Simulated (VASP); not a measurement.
# 2H-MoTe2 monolayer and its bilayer, part 2 of 8

What are the lattice, gap and band positions of 2H-MoTe2 monolayer, and what does a second sheet change?

VASP 6.6.1, plane waves and PAW; the level of theory is named at each step.

So far: Starting point; Relaxing the monolayer.

**2. Relaxing the monolayer (continued)**

Level of this step: r2SCAN with rVV10, no spin polarisation; plane waves and PAW (Mo, Te) (VASP).

OUTCAR, selected parts (step 2):

```text
ion  position               nearest neighbor table
   1  0.333  0.667  0.500-   2 2.73   3 2.73   2 2.73   3 2.73   2 2.73   3 2.73
   2  0.667  0.333  0.418-   1 2.73   1 2.73   1 2.73   3 3.61
   3  0.667  0.333  0.582-   1 2.73   1 2.73   1 2.73   2 3.61

  LATTYP: Found a hexagonal cell.
 ALAT       =     3.5500000000
 C/A-ratio  =     6.1971830986

 Subroutine GETGRP returns: Found 12 space group operations
 (whereof 12 operations were pure point group operations)

The static configuration has the point symmetry D_3h.

 Found     19 irreducible k-points:

   k-points           NKPTS =     19   k-points in BZ     NKDIM =     19   number of bands    NBANDS=     15

   dimension x,y,z NGX =    16 NGY =   16 NGZ =  108
   dimension x,y,z NGXF=    32 NGYF=   32 NGZF=  216

   ENCUT  =  350.0 eV  25.72 Ry    5.07 a.u.   5.42  5.42 33.56*2*pi/ulx,y,z

   NELECT =      18.0000    total number of electrons

 k-points in reciprocal lattice and weights: Automatic mesh
   0.00000000  0.00000000  0.00000000       0.007
   0.08333333  0.00000000  0.00000000       0.042
   0.16666667  0.00000000  0.00000000       0.042
   0.25000000  0.00000000  0.00000000       0.042
   0.33333333  0.00000000  0.00000000       0.042
   0.41666667 -0.00000000  0.00000000       0.042
   0.50000000  0.00000000  0.00000000       0.021
   0.08333333  0.08333333  0.00000000       0.042
   0.16666667  0.08333333  0.00000000       0.083
[...]
0.33333333  0.25000000  0.00000000       0.083
   0.33333333  0.33333333  0.00000000       0.014

 dipolmoment           0.000000      0.000000     -0.000000 electrons x Angstroem

 average (electrostatic) potential at core
       1 -49.0294       2-100.3723       3-100.3723

 E-fermi :  -1.1959

 k-point     1 :       0.0000    0.0000    0.0000
  band No.  band energies     occupation
    ...
      5      -3.1876      2.00000
      6      -3.1876      2.00000
      7      -2.3644      2.00000
      8      -2.3644      2.00000
      9      -1.8631      2.00000
     10       1.8892      0.00000
     11       1.8892      0.00000
     12       2.1833      0.00000
     13       2.1833      0.00000
     14       3.3171      0.00000
    ...

 k-point     2 :       0.0833    0.0000    0.0000
  band No.  band energies     occupation
    ...
      5      -3.4031      2.00000
      6      -3.1053      2.00000
      7      -2.4987      2.00000
      8      -2.2636      2.00000
      9      -1.8741      2.00000
     10       1.5110      0.00000
     11       1.6426      0.00000
     12       1.9638      0.00000
     13       1.9744      0.00000
     14       3.4657      0.00000
    ...

 k-point     3 :       0.1667    0.0000    0.0000
  band No.  band energies     occupation
    ...
      5      -3.8660      2.00000
      6      -2.8725      2.00000
      7      -2.8290      2.00000
      8      -2.2870      2.00000
      9      -1.9633      2.00000
     10       0.7715      0.00000
     11       1.0114      0.00000
     12       1.4580      0.00000
     13       2.1604      0.00000
     14       3.7857      0.00000
    ...

  Total       -0.0066899     -0.0066899     -0.0982803      0.0000000      0.0000000      0.0000000
  in kB       -0.0449363     -0.0449363     -0.6601485      0.0000000      0.0000000      0.0000000
  external PRESSURE =      -0.2500070 kB  Pullay stress =       0.0000000 kB

  energy-cutoff  :      350.00
  volume of cell :      238.53
      direct lattice vectors                 reciprocal lattice vectors
     3.538269730 -0.000000000  0.000000000     0.282624016  0.163173052  0.000000000
    -1.769134865  3.064231472  0.000000000     0.000000000  0.326346103  0.000000000
     0.000000000  0.000000000 22.000000000     0.000000000  0.000000000  0.045454545

 POSITION                                       TOTAL-FORCE (eV/Angst)
 -----------------------------------------------------------------------------------
     -0.00000      2.04282     11.00000        -0.000000      0.000000      0.000000
      1.76913      1.02141      9.20461         0.000000      0.000000      0.007759
      1.76913      1.02141     12.79539         0.000000     -0.000000     -0.007759
 -----------------------------------------------------------------------------------
    total drift:                                0.000001     -0.000001      0.000000

  FREE ENERGIE OF THE ION-ELECTRON SYSTEM (eV)
  ---------------------------------------------------
  free  energy   TOTEN  =       -77.1303012797 eV

  energy  without entropy=      -77.1303012797  energy(sigma->0) =      -77.13030128

 reached required accuracy - stopping structural energy minimisation

 vacuum level on the upper side and lower side of the slab         3.642         3.642

 total charge
# of ion       s       p       d       tot
------------------------------------------
    1        0.356   0.444   4.376   5.176
    2        1.389   2.017   0.062   3.468
    3        1.389   2.017   0.062   3.468
--------------------------------------------------
tot          3.134   4.477   4.500  12.112

[... 3 further parts left out ...]
```

CONTCAR:

```
Te2Mo
   1.00000000000000
     3.5382697302902506   -0.0000000000000000    0.0000000000000000
    -1.7691348651451253    3.0642314718384593    0.0000000000000000
     0.0000000000000000    0.0000000000000000   22.0000000000000000
  Mo              Te
     1     2
Direct
     0.3333333332999970    0.6666666667000030    0.5000000000000000
     0.6666666667000030    0.3333333332999970    0.4183914072834460
     0.6666666667000030    0.3333333332999970    0.5816085927165540
```

This run has no spin polarisation, although Mo can carry a moment. The gap is read on the k-mesh alone, so it is an upper bound where the band edges lie off the mesh. The PAW data sets were made with PBE, which is usual practice but a small mismatch for other functionals. The data set Mo keeps the semicore shell frozen, which is cheaper and a little less accurate. The run keeps the 12 symmetry operations of its start, so it cannot find a distortion of lower symmetry.

Relaxation path:

| step | energy less that of the first step (eV) | largest force (eV/Å) | pressure (GPa) | volume (Å³) |
| --- | --- | --- | --- | --- |
| 1 | 0.0000 | 0.2064 | -0.41 | 240.11 |
| 2 | -0.0029 | 0.0317 | 0.15 | 236.96 |
| 3 | -0.0036 | 0.0399 | -0.01 | 237.89 |
| 4 | -0.0036 | 0.0464 | -0.03 | 237.96 |
| 5 | -0.0037 | 0.0294 | -0.03 | 238.20 |
| 6 | -0.0038 | 0.0078 | -0.03 | 238.53 |

| cell as run | before | after | change |
| --- | --- | --- | --- |
| a (Å) | 3.550 | 3.538 | -0.3 % |
| b (Å) | 3.550 | 3.538 | -0.3 % |

The relaxed structure:

```xyz
3
Lattice="3.5383 0.0000 0.0000 -1.7691 3.0642 0.0000 0.0000 0.0000 22.0000" Properties=species:S:1:pos:R:3
Mo    0.0000    2.0428   11.0000
Te    1.7691    1.0214    9.2046
Te    1.7691    1.0214   12.7954
```

This step gave:

* electronic steps: 47
* electrons: 18
* free energy (TOTEN): -77.1303 eV
* Fermi energy: -1.196 eV
* metallic: no
* dipole moment: 0, 0, 0 e·Å
* gap on the k-mesh: 1.172 eV
* least direct gap on the k-mesh: 1.172 eV

The run ended after 6 ionic steps, 0.004 eV below its first step, once forces and stress met EDIFFG = -0.015.

**3. A second relaxation**

The plane waves were chosen for the start cell, so the relaxation is repeated from its end.

Input file INCAR:

```
SYSTEM = Te2Mo
PREC = Normal
ENCUT = 350
EDIFF = 1E-06
NELM = 120
ISMEAR = 0
SIGMA = 0.03
LREAL = .FALSE.
ALGO = Normal
METAGGA = R2SCAN
LUSE_VDW = .TRUE.
IVDW_NL = 2
BPARAM = 11.95
CPARAM = 0.0093
LASPH = .TRUE.
NBANDS = 15
LORBIT = 11
LWAVE = .FALSE.
LCHARG = .FALSE.
KPAR = 4
IBRION = 2
NSW = 30
ISIF = 3
EDIFFG = -0.015
POTIM = 0.4
IDIPOL = 3
LDIPOL = .TRUE.
DIPOL = 0.5 0.5 0.5
LATTICE_CONSTRAINTS = .TRUE. .TRUE. .FALSE.
```

Input file POSCAR:

```
Te2Mo
1.0
    3.5382697303      0.0000000000      0.0000000000
   -1.7691348651      3.0642314718      0.0000000000
    0.0000000000      0.0000000000     22.0000000000
Mo Te
1 2
Direct
    0.3333333333      0.6666666667      0.5000000000
    0.6666666667      0.3333333333      0.4183914073
    0.6666666667      0.3333333333      0.5816085927
```

Input file KPOINTS:

```
Automatic mesh
0
Gamma
12 12 1
0 0 0
```

Potentials, in the order of the species: Mo and Te (PBE family, release 64).

On the command line:

```sh
> mpirun -np 4 vasp_std
```

The program printed:

```text
[banner, memory and clock lines left out]
running    4 mpi-ranks, on    1 nodes
 distrk:  each k-point on    1 cores,    4 groups
 distr:  one band on    1 cores,    1 groups

 POSCAR found type information on POSCAR MoTe
 POSCAR found :  2 types and       3 ions
 [... a notice as in an earlier step ...]

 [... a notice as in an earlier step ...]

 LDA part: xc-table for (None), standard interpolation
 POSCAR, INCAR and KPOINTS ok, starting setup
 FFT: planning ... GRIDC
 FFT: planning ... GRID_SOFT
 FFT: planning ... GRID
 WAVECAR not read
 entering main loop
       N       E                     dE             d eps       ncg     rms          rms(c)
Total rVV10 correction in eV:      0.6620142    29.8997761
Total rVV10 correction in eV:      0.6620142    29.8997761
Total rVV10 correction in eV:      0.6620142    29.8997761
Total rVV10 correction in eV:      0.6620142    29.8997761
DAV:   1     0.331076900740E+02    0.33108E+02   -0.48194E+03   570   0.639E+02
DAV:   2    -0.712651151158E+02   -0.10437E+03   -0.98661E+02   903   0.136E+02
DAV:   3    -0.796383711040E+02   -0.83733E+01   -0.82891E+01   815   0.466E+01
DAV:   4    -0.798065736477E+02   -0.16820E+00   -0.16797E+00   689   0.842E+00
DAV:   5    -0.798110779359E+02   -0.45043E-02   -0.45042E-02   902   0.128E+00    0.159E+01
Total rVV10 correction in eV:      0.6545952    29.9002436
Total rVV10 correction in eV:      0.6545952    29.9002436
Total rVV10 correction in eV:      0.6545952    29.9002436
Total rVV10 correction in eV:      0.6545952    29.9002436
DAV:   6    -0.774626435636E+02    0.23484E+01   -0.38933E+00   682   0.127E+01    0.829E+00
Total rVV10 correction in eV:      0.6503165    29.9041212
Total rVV10 correction in eV:      0.6503165    29.9041212
Total rVV10 correction in eV:      0.6503165    29.9041212
Total rVV10 correction in eV:      0.6503165    29.9041212
DAV:   7    -0.773562590562E+02    0.10638E+00   -0.31359E+00   703   0.132E+01    0.592E+00
Total rVV10 correction in eV:      0.6495890    29.9038212
Total rVV10 correction in eV:      0.6495890    29.9038212
Total rVV10 correction in eV:      0.6495890    29.9038212
Total rVV10 correction in eV:      0.6495890    29.9038212
DAV:   8    -0.771058491686E+02    0.25041E+00   -0.46263E-01   682   0.545E+00    0.939E-01
Total rVV10 correction in eV:      0.6507954    29.9037432
Total rVV10 correction in eV:      0.6507954    29.9037432
Total rVV10 correction in eV:      0.6507954    29.9037432
Total rVV10 correction in eV:      0.6507954    29.9037432
DAV:   9    -0.771258784627E+02   -0.20029E-01   -0.76197E-02   731   0.172E+00    0.473E-01
Total rVV10 correction in eV:      0.6523729    29.9034156
Total rVV10 correction in eV:      0.6523729    29.9034156
Total rVV10 correction in eV:      0.6523729    29.9034156
Total rVV10 correction in eV:      0.6523729    29.9034156
DAV:  10    -0.771262043226E+02   -0.32586E-03   -0.31417E-03   669   0.447E-01    0.232E-01
Total rVV10 correction in eV:      0.6541525    29.9028595
Total rVV10 correction in eV:      0.6541525    29.9028595
Total rVV10 correction in eV:      0.6541525    29.9028595
Total rVV10 correction in eV:      0.6541525    29.9028595
DAV:  11    -0.771273112504E+02   -0.11069E-02   -0.12504E-03   640   0.247E-01    0.171E-01
Total rVV10 correction in eV:      0.6545488    29.9025027
Total rVV10 correction in eV:      0.6545488    29.9025027
Total rVV10 correction in eV:      0.6545488    29.9025027
Total rVV10 correction in eV:      0.6545488    29.9025027
DAV:  12    -0.771277634491E+02   -0.45220E-03   -0.17146E-04   675   0.869E-02    0.662E-02
Total rVV10 correction in eV:      0.6558965    29.9015446
Total rVV10 correction in eV:      0.6558965    29.9015446
Total rVV10 correction in eV:      0.6558965    29.9015446
Total rVV10 correction in eV:      0.6558965    29.9015446
DAV:  13    -0.771288807378E+02   -0.11173E-02   -0.68783E-04   605   0.161E-01    0.478E-02
Total rVV10 correction in eV:      0.6562061    29.9010742
Total rVV10 correction in eV:      0.6562061    29.9010742
Total rVV10 correction in eV:      0.6562061    29.9010742
Total rVV10 correction in eV:      0.6562061    29.9010742
DAV:  14    -0.771291917271E+02   -0.31099E-03   -0.59337E-05   654   0.497E-02    0.108E-02
Total rVV10 correction in eV:      0.6568954    29.9003994
Total rVV10 correction in eV:      0.6568954    29.9003994
Total rVV10 correction in eV:      0.6568954    29.9003994
Total rVV10 correction in eV:      0.6568954    29.9003994
DAV:  15    -0.771295733601E+02   -0.38163E-03   -0.15754E-04   598   0.829E-02    0.166E-02
Total rVV10 correction in eV:      0.6570882    29.9001419
Total rVV10 correction in eV:      0.6570882    29.9001419
Total rVV10 correction in eV:      0.6570882    29.9001419
Total rVV10 correction in eV:      0.6570882    29.9001419
DAV:  16    -0.771297286930E+02   -0.15533E-03   -0.34610E-05   654   0.351E-02    0.104E-02
Total rVV10 correction in eV:      0.6572303    29.8999203
Total rVV10 correction in eV:      0.6572303    29.8999203
Total rVV10 correction in eV:      0.6572303    29.8999203
Total rVV10 correction in eV:      0.6572303    29.8999203
DAV:  17    -0.771298864006E+02   -0.15771E-03   -0.40468E-05   633   0.312E-02    0.333E-03
Total rVV10 correction in eV:      0.6572504    29.8998248
Total rVV10 correction in eV:      0.6572504    29.8998248
Total rVV10 correction in eV:      0.6572504    29.8998248
Total rVV10 correction in eV:      0.6572504    29.8998248
DAV:  18    -0.771299520226E+02   -0.65622E-04   -0.15151E-05   717   0.183E-02    0.375E-03
Total rVV10 correction in eV:      0.6572502    29.8997900
Total rVV10 correction in eV:      0.6572502    29.8997900
Total rVV10 correction in eV:      0.6572502    29.8997900
Total rVV10 correction in eV:      0.6572502    29.8997900
DAV:  19    -0.771299703350E+02   -0.18312E-04   -0.28555E-06   633   0.891E-03    0.128E-03
Total rVV10 correction in eV:      0.6572484    29.8997822
Total rVV10 correction in eV:      0.6572484    29.8997822
Total rVV10 correction in eV:      0.6572484    29.8997822
Total rVV10 correction in eV:      0.6572484    29.8997822
DAV:  20    -0.771299731556E+02   -0.28206E-05   -0.21179E-07   586   0.356E-03    0.818E-04
Total rVV10 correction in eV:      0.6572462    29.8997771
Total rVV10 correction in eV:      0.6572462    29.8997771
Total rVV10 correction in eV:      0.6572462    29.8997771
Total rVV10 correction in eV:      0.6572462    29.8997771
DAV:  21    -0.771299755373E+02   -0.23817E-05   -0.21864E-07   495   0.411E-03    0.155E-04
Total rVV10 correction in eV:      0.6572455    29.8997772
Total rVV10 correction in eV:      0.6572455    29.8997772
Total rVV10 correction in eV:      0.6572455    29.8997772
Total rVV10 correction in eV:      0.6572455    29.8997772
DAV:  22    -0.771299752472E+02    0.29012E-06   -0.55111E-08   502   0.219E-03
Total rVV10 correction in eV:      0.6572444    29.8997785
Total rVV10 correction in eV:      0.6572444    29.8997785
Total rVV10 correction in eV:      0.6572444    29.8997785
Total rVV10 correction in eV:      0.6572444    29.8997785
Total rVV10 correction in eV:      0.6572448    29.8997776
Total rVV10 correction in eV:      0.6572448    29.8997776
Total rVV10 correction in eV:      0.6572448    29.8997776
Total rVV10 correction in eV:      0.6572448    29.8997776
   1 F= -.77129975E+02 E0= -.77129975E+02  d E =-.771300E+02
 curvature:   0.00 expect dE= 0.000E+00 dE for cont linesearch  0.000E+00
 trial: gam= 0.00000 g(F)=  0.463E-05 g(S)=  0.694E-06 ort = 0.000E+00 (trialstep = 0.100E+01)
 search vector abs. value=  0.532E-05
 reached required accuracy - stopping structural energy minimisation
```

Wall time 1.7 min (4 MPI ranks of AMD EPYC 7R43, shared host); peak memory 1.1 GiB.

Parts of OUTCAR (step 3):

```text
  LATTYP: Found a hexagonal cell.
 ALAT       =     3.5382697303
 C/A-ratio  =     6.2177283466

The static configuration has the point symmetry D_3h.

 Found     19 irreducible k-points:

   ENCUT  =  350.0 eV  25.72 Ry    5.07 a.u.   5.40  5.40 33.56*2*pi/ulx,y,z

   NELECT =      18.0000    total number of electrons

 dipolmoment           0.000000      0.000000      0.000000 electrons x Angstroem

 E-fermi :  -1.1979

 k-point     1 :       0.0000    0.0000    0.0000
  band No.  band energies     occupation
    ...
      5      -3.1890      2.00000
      6      -3.1890      2.00000
      7      -2.3659      2.00000
      8      -2.3659      2.00000
      9      -1.8644      2.00000
     10       1.8879      0.00000
     11       1.8879      0.00000
     12       2.1820      0.00000
     13       2.1820      0.00000
     14       3.3062      0.00000
    ...

 k-point     2 :       0.0833    0.0000    0.0000
  band No.  band energies     occupation
    ...
      5      -3.4044      2.00000
      6      -3.1068      2.00000
      7      -2.5001      2.00000
      8      -2.2649      2.00000
      9      -1.8754      2.00000
     10       1.5097      0.00000
     11       1.6412      0.00000
     12       1.9625      0.00000
     13       1.9731      0.00000
     14       3.4546      0.00000
    ...

  Total       -0.0051938     -0.0051938     -0.0928684     -0.0000000      0.0000000      0.0000000
  in kB       -0.0348867     -0.0348867     -0.6237971     -0.0000000      0.0000000      0.0000000
  external PRESSURE =      -0.2311902 kB  Pullay stress =       0.0000000 kB

  energy-cutoff  :      350.00
  volume of cell :      238.53
      direct lattice vectors                 reciprocal lattice vectors
     3.538269730  0.000000000  0.000000000     0.282624016  0.163173052  0.000000000
    -1.769134865  3.064231472  0.000000000     0.000000000  0.326346103  0.000000000
     0.000000000  0.000000000 22.000000000     0.000000000  0.000000000  0.045454545

 POSITION                                       TOTAL-FORCE (eV/Angst)
 -----------------------------------------------------------------------------------
     -0.00000      2.04282     11.00000        -0.000000     -0.000000     -0.000000
      1.76913      1.02141      9.20461         0.000000     -0.000000      0.007744
      1.76913      1.02141     12.79539         0.000000      0.000000     -0.007744
 -----------------------------------------------------------------------------------
    total drift:                                0.000001     -0.000000      0.000000

  FREE ENERGIE OF THE ION-ELECTRON SYSTEM (eV)
  ---------------------------------------------------
  free  energy   TOTEN  =       -77.1299752472 eV

  energy  without entropy=      -77.1299752472  energy(sigma->0) =      -77.12997525

 vacuum level on the upper side and lower side of the slab         3.709         3.709

 total charge
# of ion       s       p       d       tot
------------------------------------------
    1        0.356   0.444   4.376   5.176
    2        1.389   2.017   0.062   3.468
    3        1.389   2.017   0.062   3.468
--------------------------------------------------
tot          3.134   4.477   4.501  12.112

[... 4 parts as in an earlier step ...]

[... 7 further parts left out ...]
```

CONTCAR:

```
Te2Mo
   1.00000000000000
     3.5382697303000001    0.0000000000000000    0.0000000000000000
    -1.7691348651000001    3.0642314717999999    0.0000000000000000
     0.0000000000000000    0.0000000000000000   22.0000000000000000
  Mo              Te
     1     2
Direct
     0.3333333332999970    0.6666666667000030    0.5000000000000000
     0.6666666667000030    0.3333333332999970    0.4183914072999997
     0.6666666667000030    0.3333333332999970    0.5816085927000003
```

Little changed from the start: no atom moved by 0.005 Å and no cell edge by 0.1 %.

This step gave:

* electronic steps: 22
* free energy (TOTEN): -77.1300 eV
* Fermi energy: -1.198 eV

The start already met the threshold, so nothing moved.

[end of part 2 of 8]

[Lines on the potential files, build, host, timing and source positions are cut from VASP's logs without a mark.]

[Logs are printed without paths, hosts, clocks, repeated set-up lines and the standing remarks that a program may print on its own settings, such as how far it seeks lower states.]

[Hosts, paths, dates, database ids (printed as entryN), source tags and the programs' standing remarks are cut or masked in the printed files.]

[Runs that stopped without an error message from VASP are left out.]

[In band tables of VASP the shares of atoms and orbitals are scaled to a sum of 1 inside the atoms' spheres.]
